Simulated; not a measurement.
# Th2N3 (La2O3 type): equation of state and elastic constants

An exercise on one series of results from a longer session: the logs are not shown, and one member is left open.

Computed with an electronic-structure code (DFT r²SCAN, scalar-relativistic, plane waves, PAW, unless a step's input says otherwise).

### The system as given

Symmetry: P-3m1, No. 164, trigonal system. The conventional cell has a = 3.910 Å, b = 3.910 Å, c = 6.143 Å, α = 90.00°, β = 90.00°, γ = 120.00°. Th (site symmetry 3m) has 7 N at 2.35 to 2.73 Å as nearest neighbours. N (site symmetry -3m) is surrounded by 6 Th at 2.73 Å. N (site symmetry 3m) is surrounded by 4 Th at 2.35 to 2.41 Å.

Structure file:

```xyz
5
Lattice="3.9099 0.0000 0.0000 -1.9550 3.3861 0.0000 0.0000 0.0000 6.1430" Properties=species:S:1:pos:R:3 pbc="T T T"
Th    0.0000    2.2574    1.5307
Th    1.9550    1.1287    4.6122
N     0.0000    0.0000    0.0000
N     0.0000    2.2574    3.9420
N     1.9550    1.1287    2.2009
```

This cell comes from an earlier session at r²SCAN: 16.266 Å³/atom at -0.01 GPa, on a 8×8×6 mesh.

Volume factors to run: 0.980, 1.020, 0.960, 1.040, 1.070.

The first run:

input.yaml reads:

```yaml
crystal:
  lattice:
    - [3.883676878, -1.0e-10, 0.0]
    - [-1.9418384389, 3.3633628365, 0.0]
    - [0.0, 0.0, 6.1017507685]
  atoms:
    - { symbol: Th, position: [0.3333333333, 0.6666666667, 0.2491855798] }
    - { symbol: Th, position: [0.6666666667, 0.3333333333, 0.7508144202] }
    - { symbol: "N", position: [0.0, 0.0, 0.0] }
    - { symbol: "N", position: [0.3333333333, 0.6666666667, 0.6417149463] }
    - { symbol: "N", position: [0.6666666667, 0.3333333333, 0.3582850537] }
basis:
  ecutwfc: 500
  ecutrho_ratio: 4
kpoints:
  mp_grid: { grid: [8, 8, 6] }
hamiltonian:
  xc: r2scan
scf:
  occupations: { method: gaussian, width: 0.05 }
output:
  forces: true
  stress: true
  eigenvalues: true
relax:
  f_tol: 0.01
  max_steps: 40
  cell: { stress_tol: 0.1, fix: [volume] }
```

Among the steps run: At 0.980 of the relaxed volume; Volume × 1.020; At 0.960 of the relaxed volume; Scaling the volume by 1.040; At 1.070 of the relaxed volume.

One of the session's tables, all rows but one given; the rest of the session is left out.

It belongs to the step «Energy and pressure against volume». 

| volume (Å³/atom) | energy (meV/atom) | pressure (GPa) |
| --- | --- | --- |
| 15.615 | 12.98 | 6.69 |
| 15.940 | ? | ? |
| 16.266 | 0.00 | -0.01 |
| 16.591 | 3.04 | -2.90 |
| 16.916 | 11.62 | -5.50 |
| 17.404 | 33.73 | -8.91 |

**Question.** Estimate the row for volume (Å³/atom) = 15.940.

Worked estimate for «energy (meV/atom)». A straight line through the neighbours (15.615, 12.98) and (16.266, 0.00) gives 12.98 + (0.00 − 12.98) × (15.940 − 15.615) / (16.266 − 15.615) = 6.50; a parabola fitted to 3 rows on both sides gives 3.32.

As computed: energy (meV/atom): 3.10; pressure (GPa): 3.18. In «energy (meV/atom)» the line misses by +3.40 and the parabola by +0.22.

Wall times with 5 atoms in the input, where recorded: r2SCAN single point, 19 s; r2SCAN fixed-volume relaxation (5 runs), 18 to 24 s each; r2SCAN elastic-constant run, 3.9 min. They ran on 8 threads (processor not recorded). The times give a sense of scale, and aren't a controlled comparison. The program was a development build.
